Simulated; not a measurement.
Computed with an electronic-structure code, DFT PBE, scalar-relativistic, plane waves, PAW. Settings: cutoff 420 eV, Γ-centred meshes spaced at most about 0.3 Å⁻¹, and about 0.25 Å⁻¹ or finer for metals (2π included), Gaussian smearing. Cells run with spin keep no moment; the others have no spin polarisation.

Temperature and zero-point effects are left out.

Two forms of Ti3SiPd2 were relaxed alike.

A.

```yaml
crystal:
  lattice:
    - [4.71225, 0.00000, 0.00000]
    - [0.00000, 7.95187, 0.00000]
    - [0.00000, 0.00000, 4.90507]
  atoms:
    - { symbol: Ti, position: [0.75000, 0.33971, 0.68754] }
    - { symbol: Ti, position: [0.75000, 0.66029, 0.68754] }
    - { symbol: Ti, position: [0.75000, 0.00000, 0.69712] }
    - { symbol: Ti, position: [0.25000, 0.66029, 0.31246] }
    - { symbol: Ti, position: [0.25000, 0.33971, 0.31246] }
    - { symbol: Ti, position: [0.25000, 0.00000, 0.30289] }
    - { symbol: Si, position: [0.75000, 0.50000, 0.17995] }
    - { symbol: Si, position: [0.25000, 0.50000, 0.82005] }
    - { symbol: Pd, position: [0.75000, 0.17540, 0.18096] }
    - { symbol: Pd, position: [0.75000, 0.82460, 0.18096] }
    - { symbol: Pd, position: [0.25000, 0.82460, 0.81903] }
    - { symbol: Pd, position: [0.25000, 0.17540, 0.81903] }
```

B.

```yaml
crystal:
  lattice:
    - [4.47216, 0.00000, 0.00000]
    - [-2.23608, 3.87301, 0.00000]
    - [0.00000, 0.00000, 5.40763]
  atoms:
    - { symbol: Ti, position: [0.66667, 0.33333, 0.77949] }
    - { symbol: Ti, position: [0.33333, 0.66667, 0.22051] }
    - { symbol: Ti, position: [0.00000, 0.00000, 0.50000] }
    - { symbol: Si, position: [0.00000, 0.00000, 0.00000] }
    - { symbol: Pd, position: [0.66667, 0.33333, 0.26104] }
    - { symbol: Pd, position: [0.33333, 0.66667, 0.73896] }
```

Question: Which form is favoured at zero pressure, and by what margin per atom?

Answer: A is lower, by 29 meV/atom. A has space group Pmma (No. 51), 15.3 Å³/atom and no gap on its mesh; B has space group P-3m1 (No. 164), 15.6 Å³/atom and no gap. Counting Pd or Ti atoms around Si (for each partner element, those within 1.25 times its shortest distance or 1.15 times the sum of covalent radii, where it is the nearest in units of that sum or under 1.3), A has Si 10 and B has Si 14. Both come from invented guesses. The lowest form computed isn't among them: it has space group P4/mmm (No. 123), 15.2 Å³/atom and lies 7 meV/atom below the best shown.

The k mesh leaves some 4 meV/atom of noise in the energy of each metallic cell. Cells relaxed within their symmetry can be saddle points. Some structure types and database cells were kept out of the candidates from the start, so a known form may be missing.
